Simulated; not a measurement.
Theory: DFT PBE, scalar-relativistic, plane waves, PAW. All cells share a 420 eV cutoff and Γ-centred k meshes spaced at most about 0.3 Å⁻¹ (about 0.25 or finer for metals, 2π included). No spin polarisation.

Temperature and zero-point effects are left out.

Task: Order these relaxed structures of Be₃SeO₂ by energy, lowest first, with the energy over the lowest of them.
A.

```
Be Se O
1.0
     2.94712    0.00000    0.00000
     0.00000    2.94712    0.00000
     0.00000    0.00000    9.93844
Be Se O
3 1 2
Direct
  0.00000 0.00000 0.00000
  0.50000 0.00000 0.56842
  0.00000 0.50000 0.43158
  0.50000 0.50000 0.00000
  0.50000 0.00000 0.41119
  0.00000 0.50000 0.58881
```

B.

```
Be Se O
1.0
     2.41149    0.00000    0.00000
     0.00000    2.41149    0.00000
     0.00000    0.00000   17.15655
Be Se O
3 1 2
Direct
  0.00000 0.00000 0.73784
  0.00000 0.00000 0.26216
  0.00000 0.00000 0.50000
  0.50000 0.50000 0.00000
  0.50000 0.50000 0.26237
  0.50000 0.50000 0.73763
```

C.

```
Be Se O
1.0
     3.61719    0.00000    0.00000
     0.00000    3.61719    0.00000
     0.00000    0.00000    5.74508
Be Se O
3 1 2
Direct
  0.50000 0.00000 0.64222
  0.00000 0.50000 0.64222
  0.50000 0.50000 0.33990
  0.50000 0.50000 0.87560
  0.50000 0.00000 0.39137
  0.00000 0.50000 0.39137
```

Result: C (0 meV/atom), B (160 meV/atom), A (223 meV/atom). Forms: C P4mm; B P4/mmm; A P-4m2. Counting O or Se atoms around Be (for each partner element, those within 1.25 times its shortest distance or 1.15 times the sum of covalent radii, where it is the nearest in units of that sum or under 1.3; a plus sign parts groups by distance over the sum of covalent radii; the shortest distance is added where it exceeds 1.18 times the sum of covalent radii; a slash parts the counts of unlike sites): C has Be 1+2/5+1; B has Be 4/8 from 4.4 Å; A has Be 1/4. B holds Se–Se nets (shortest 2.41 Å) (bonds between like non-metal atoms; other contacts aren't counted). All come from invented guesses. Shaken at random and relaxed again, C falls into a cell with space group Cm (No. 8), 0.72 eV/atom lower and the lowest form computed, so it is a saddle point or a shallow minimum.

Weakly bound directions are ill-defined at this level, which has no dispersion term (P4/mmm, P-4m2), and this can change margins and order among such cells. Cells without such a test can be saddle points. Some structure types and database cells were kept out of the candidates from the start, so a known form may be missing.
